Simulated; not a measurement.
# BeP2, settings compared

The command:

```bash
dft run input.yaml --threads 1 --pin off --max-ram 2560MiB --backend cpu --events-out ev --progress --plain --runs-dir out
```

input.yaml:

```yaml
crystal:
  lattice:
    - [2.620539, 4.538893, 0.0]
    - [-2.620528, 4.538893, 0.0]
    - [0.0, 0.0, 4.877594]
  atoms:
    - { symbol: P, position: [0.333, 0.667, 0.2491] }
    - { symbol: P, position: [0.0, 0.333, 0.2491] }
    - { symbol: P, position: [0.667, 0.0, 0.2491] }
    - { symbol: P, position: [0.0, 0.667, 0.7509] }
    - { symbol: P, position: [0.667, 0.333, 0.7509] }
    - { symbol: P, position: [0.333, 0.0, 0.7509] }
    - { symbol: Be, position: [0.3333, 0.3334, 0.5] }
    - { symbol: Be, position: [0.6667, 0.6666, 0.5] }
    - { symbol: Be, position: [0.0, 0.0, 0.0] }
  symmetry: { tolerance: 0.0003 }
kpoints:
  mp_grid: { grid: [4, 4, 4], shift: [0, 0, 0] }
magnetization:
  spin_polarized: false
scf:
  occupations: { method: fermi_dirac }
hamiltonian:
  pseudopotentials: { kind: paw }
  xc: r2scan
basis:
  ecutwfc: 500
output:
  forces: true
  stress: true
  eigenvalues: true
```

Origin of the cell: a known structure type with other elements, at an estimated volume, so it need not be a known compound.

The smearing width isn't typed, so it takes its default of 0.1 eV.

Output of this run (shortened):

```
Warning: the atoms were moved onto the symmetric positions of the space group found under crystal.symmetry.tolerance 3.0e-4 (fractional; no operation is sought that the atoms, as they stand i […]
Pseudopotentials: kind: paw
Pseudopotential: P, paw, valence charge 5, recommended cutoff 500 eV (meta_gga), P.paw
Pseudopotential: Be, paw, valence charge 2, recommended cutoff 500 eV (meta_gga), Be.paw
Functional definition: r2SCAN
  exchange = r2scan_x(k0 = k0, k1 = k1, a1 = a1)
  correlation = r2scan_c
Crystal: 9 atoms, lattice volume = 116.031 Å³
Basis set: ecut = 500 eV, 2957 PW (Γ), exchange–correlation on 160×160×144 points (64 copies of the dense FFT grid, shifted against one another)
Bands: 27, of which v1, the nominal top of the filled ones, is band 18 counted from 1 (17 counted from 0)
Symmetry: 12 space group operations
[… 8 lines left out …]
Initial density: superposition of atomic densities (neutral atoms: chi_scale 0, normalization atom), corrected by the library's trained network
Functional: x = r2scan, c = r2scan; τ floored in thin density (d = 2e-4 eV/Å³)
SCF iter   1: F=—  HF=-4829.221406 eV  Δρ=5.21e-3  dr2=3.25e-2  dr2_τ=1.32e-1  defer=2
SCF iter   2: F=—  HF=-4829.363241 eV  Δρ=3.28e-3  dr2=1.12e-2  dr2_τ=2.30e-4  defer=6
SCF iter   3: F=—  HF=-4829.363613 eV  Δρ=4.58e-4  dr2=2.50e-4  dr2_τ=4.94e-5  defer=6
SCF iter   4: F=—  HF=-4829.363791 eV  Δρ=1.85e-4  dr2=3.08e-5  dr2_τ=4.30e-6  defer=6
SCF iter   5: F=—  HF=-4829.363816 eV  Δρ=3.73e-5  dr2=1.35e-6  dr2_τ=2.18e-8  defer=6
SCF iter   6: F=-4829.363818 eV  HF=-4829.363817 eV  Δρ=8.42e-6  dr2=8.94e-8  dr2_τ=2.68e-9
SCF 1 converged in 6 iterations: F = -4829.363818 eV  dr2 = 8.94e-8
SCF converged after 6 iterations
Free energy (F): -4829.363818 eV
Harris-Foulkes:  -4829.363817 eV  (|F-HF|=6.77e-8)
Internal energy: -4829.212084 eV  (E = F + TS)
E sigma→0 (E₀):  -4829.287951 eV
Entropy (-TS):   -0.151733 eV (-16.859 meV/atom)
Fermi energy:    9.437646 eV
--- Per-component energies (eV) ---
  E_band       = 111.425149
  E_kinetic    = 488.910858
  E_local      = -182.608375  (includes V_loc(G=0)·N_el)
  E_nonlocal   = 215.669921
  E_hartree    = 39.938584
  E_xc         = -407.452745
  E_vxc        = -460.447314  (∫ρ·V_xc dr)
  E_paw        = -3637.954671  (= ΣΔE_a)
  E_vpaw       = -51.845347  (= ΣTr[D̂ρ^β])
  E_aug_tail   = 0.000002  (compensation charges beyond the density's cutoff)
  E_vtau       = 21.865981  (kinetic-family band-sum trace: ∫τ·v_τ [+ j·A + Jᵃ·Aᵃ] dr)
  E_ewald      = -1345.134525
  E_core_change = -0.581134  (= ΣΔE_core)
  E_smearing   = -0.151733  (= −TS)
  Σ components = -4829.363818   (vs F -4829.363818, Δ=0.00e0)
--- Forces (eV/Å), atoms counted from 1 ---
  atom   1  P      0.288703    -0.000000    -0.517412
[… 3 lines left out …]
  atom   5  P     -0.288703     0.000000     0.517412
  atom   6  P      0.144352     0.250024     0.517412
  atom   7  Be     0.000000     0.000000     0.000000
  atom   8  Be    -0.000000    -0.000000    -0.000000
  atom   9  Be     0.000000    -0.000000     0.000000
  max |Σ_I F_I| component: 1.64e-16 eV/Å
--- Stress (GPa, compression-positive) ---
       15.114039       0.000000      -0.000000
        0.000000      15.114039      -0.000000
       -0.000000       0.000000       3.653235
  P = ⅓ Tr σ = 11.2938 GPa (112.938 kbar)
```

The same input was run again with these changes:

1. `scf.mixing.algorithm` default → msr1; `scf.mixing.beta` default → 0.9; `basis.ecutrho_ratio` default → 6; `scf.lower_state_search` default → "off"
2. `basis.ecutwfc` 500 → "350 eV"; `hamiltonian.dispersion` default → d4
3. `basis.ecutwfc` 500 → "40.4 Ry"; `hamiltonian.xc` r2scan → rpbe; `scf.occupations.method` fermi_dirac → tetrahedron_uncorrected
4. `scf.convergence.dr2_threshold` default → 1.0e-20; `scf.max_iter` default → 60

```csv
run,end,SCF iterations,P (GPa),max force component (eV/Å),moment (μB),ΔE(σ→0) (meV/atom)
base,converged,6,11.29,0.517,–,0
1,converged,6,11.29,0.517,–,0.00
2,converged,6,9.88,0.517,–,–
3,converged,6,13.16,0.501,–,–
4,converged,16,11.29,0.517,–,0.00
```

Energies are compared only where functional, datasets, charge and starting cell are the same.

Not properties of the system: run 2 (too coarse or loose: `basis.ecutwfc` = "350 eV").

Caveats of the base run: the k mesh is coarse if the cell is a metal.

Run 2: the cutoff lies below the datasets' advice.
Run 3: forces of this functional can be a tenth off on datasets made under PBE.

The base run took 7.4 s on 1 thread of Arm Neoverse V2, on a shared host, peak memory 0.59 GiB, from the program's own first density.
